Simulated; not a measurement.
## Thermal properties of Al₂InAs₃ from its phonons

Computed with DFT PBE, scalar-relativistic, plane waves, PAW. Cutoff 420 eV, 6×6×4 k-points (Γ-centred), fixed occupations. No spin polarisation. Phonons by linear response, acoustic sum rule imposed.

Equilibrium structure at this level:
```cif
data_structure
_symmetry_space_group_name_H-M 'P3m1'
_symmetry_Int_Tables_number 156
_cell_length_a 4.1552
_cell_length_b 4.1552
_cell_length_c 10.1898
_cell_angle_alpha 90.000
_cell_angle_beta 90.000
_cell_angle_gamma 120.000
_cell_volume 152.36
loop_
_atom_site_label
_atom_site_type_symbol
_atom_site_symmetry_multiplicity
_atom_site_Wyckoff_symbol
_atom_site_fract_x
_atom_site_fract_y
_atom_site_fract_z
_atom_site_occupancy
Al1 Al 1 a 0.00000 0.00000 0.00678 1
Al2 Al 1 c 0.66667 0.33333 0.32719 1
In1 In 1 b 0.33333 0.66667 0.66495 1
As1 As 1 a 0.00000 0.00000 0.76488 1
As2 As 1 b 0.33333 0.66667 0.40300 1
As3 As 1 c 0.66667 0.33333 0.08320 1
```

It was reached by relaxing an invented guess, and it needn't be the stable form of this composition. The q mesh is coarse, so values between its points are rough.

Force constants from linear response on a 2×2×1 q mesh, interpolated to a fine mesh.

Phonon density of states, in bins of 10 cm⁻¹:
bin centre (cm⁻¹), share of modes (%) and a bar:
```
       -5        0.0
        5        0.0
       15        0.2 #
       25        0.7 ##
       35        1.8 #####
       45        4.4 ############
       55        4.7 #############
       65        2.9 ########
       75        4.6 #############
       85        3.0 ########
       95        3.1 #########
      105        3.9 ###########
      115        3.4 ##########
      125        2.0 ######
      135        1.5 ####
      145        1.2 ###
      155        1.7 #####
      165        2.6 #######
      175        3.4 ##########
      185        4.4 ############
      195        0.9 ###
      205        4.5 #############
      215        0.8 ##
      225       10.7 ##############################
      235        0.1
      245        0.0
      255        0.0
      265        0.0
      275        0.0
      285        0.0
      295        4.9 ##############
      305        6.9 ###################
      315        7.7 ######################
      325        4.6 #############
      335        3.6 ##########
      345        3.7 ##########
      355        1.8 #####
      365        0.1
```

(1) Give the zero-point energy per atom.

(2) How large are the vibrational entropy and heat capacity at 300 K?

(3) Tabulate them against temperature.

## Answers

(1) 36.3 meV.

(2) S = 3.90 k_B and C_V = 2.74 k_B per atom, 91 % of the Dulong–Petit value.

(3)
| T (K) | F_vib (meV/atom) | S (k_B/atom) | C_V (k_B/atom) |
| --- | --- | --- | --- |
| 100 | 31.4 | 1.37 | 1.67 |
| 200 | 12.9 | 2.84 | 2.48 |
| 300 | -16.3 | 3.90 | 2.74 |
| 400 | -53.6 | 4.71 | 2.85 |
| 500 | -97.0 | 5.35 | 2.90 |
| 600 | -145.5 | 5.88 | 2.93 |
| 700 | -198.2 | 6.34 | 2.95 |
| 800 | -254.5 | 6.73 | 2.96 |
| 900 | -314.0 | 7.08 | 2.97 |
| 1000 | -376.4 | 7.39 | 2.97 |

The PBE phonon run behind this took 7.8 min of wall time on 4 threads of Arm Neoverse V1, with a peak memory of 3.6 GiB. The command was `dft run input.yaml --threads 4 --pin off --max-ram 8192MiB --backend cpu --events-out ev --progress --plain --runs-dir out`. The host was shared, so the time is rough. The program was a development build.
